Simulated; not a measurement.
## Two states of MnO$_{2}$

```yaml
crystal:
  lattice:
    - [4.39004, 0.00000, 0.00000]
    - [0.00000, 4.39004, 0.00000]
    - [0.00000, 0.00000, 2.88580]
  atoms:
    - { symbol: Mn, position: [0.00000, 0.00000, 0.00000] }
    - { symbol: Mn, position: [0.50000, 0.50000, 0.50000] }
    - { symbol: O, position: [0.30400, 0.30400, 0.00000] }
    - { symbol: O, position: [0.69600, 0.69600, 0.00000] }
    - { symbol: O, position: [0.80400, 0.19600, 0.50000] }
    - { symbol: O, position: [0.19600, 0.80400, 0.50000] }
```

The numbers come from plane-wave PAW DFT: r2SCAN, 500 eV, 5×5×8 Γ-centred k points, fermi-dirac occupations (width 0.0163 eV). Nothing was relaxed.

State A: Mn1 up, Mn2 up (collinear spin). State B: Mn1 up, Mn2 down (collinear spin).

Question: Which state is lower, and how do they differ?

Answer: State B is lower by 18.2 meV an atom at zero smearing.

```tsv
state	free energy (meV/atom)	largest moment in a small sphere (μB)	net moment (μB/cell)	gap on mesh (eV)	pressure (GPa)	largest force (eV/Å)
A	18.2	2.50	6.00	0.23	-1.8	0.25
B	0.0	2.42	0.00	0.47	-3.5	0.23
```

Origin: a known structure type with other elements, at an estimated volume, so it need not be a known compound. Caveats: an odd or shifted mesh can miss the band edges, so this level's true gap may be smaller.

Of two timed runs behind this (inputs of 6 atoms), the shorter took 51 s of wall time and the longer 59 s, on one thread (processor not recorded). The program was a development build.
